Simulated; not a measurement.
**Property card for La₃YO₆**

All numbers below come from an electronic-structure code, DFT PBE, scalar-relativistic, plane waves, PAW.

Plane waves to 420 eV, a k mesh through Γ of 6×6×4 on the computed 10-atom cell and Gaussian smearing (0.02 eV); no spin polarisation.

The structure is relaxed at this level of theory with its symmetry kept, and needn't be the ground state of this composition.

```yaml
crystal:
  lattice:
    - [6.27245, 0.00000, 0.00000]
    - [-3.13623, 5.43210, 0.00000]
    - [0.00000, 0.00000, 6.46074]
  atoms:
    - { symbol: La, position: [0.33333, 0.66667, 0.00000] }
    - { symbol: La, position: [0.33333, 0.66667, 0.50000] }
    - { symbol: La, position: [0.66667, 0.33333, 0.00000] }
    - { symbol: Y, position: [0.66667, 0.33333, 0.50000] }
    - { symbol: O, position: [0.50382, 0.49618, 0.74288] }
    - { symbol: O, position: [0.50382, 0.49618, 0.25712] }
    - { symbol: O, position: [0.50382, 0.00765, 0.74288] }
    - { symbol: O, position: [0.50382, 0.00765, 0.25712] }
    - { symbol: O, position: [0.99235, 0.49618, 0.74288] }
    - { symbol: O, position: [0.99235, 0.49618, 0.25712] }
```

Problem. Formation energy from the elements' standard states (uncorrected)?

Solution. -3.204 eV/atom.

Problem. Kohn–Sham band gap?

Solution. 1.64 eV.

Problem. Orbital (Löwdin) character of the top 1 eV of the valence band?

Solution. O 2p 88 %.

Problem. Orbital (Löwdin) character of the lowest 1 eV of the conduction band?

Solution. La 5d 57 %, Y 4d 16 %, La 6s 12 %, La 4f 7 %.

Problem. Bader charge by site (e)?

Solution. La (1 in the cell) 2.00, La (1 in the cell) 2.01, La (1 in the cell) 2.00, Y (1 in the cell) 2.13, O (6 in the cell) -1.36.

Spin-orbit coupling is left out, which matters for the bands of heavy elements.

The cell was found from a structure generator's guess, not taken from experiment. Kohn–Sham gaps at this level usually fall short of measured ones. Löwdin shares on free-atom orbitals overweight diffuse shells in the empty bands.

Wall-clock times with 10 atoms in the input, where recorded: PBE cell relaxation, 3 min; PBE single point, 6.6 min. They ran on one thread of Intel Xeon at 2.5 GHz (Skylake/Cascade Lake). Launch command: `dft run input.yaml --threads 1 --pin off --max-ram 2560MiB --backend cpu --events-out ev --progress --plain --runs-dir out`. Each time covers all that its run computed. The hosts were shared, and the program was a development build.
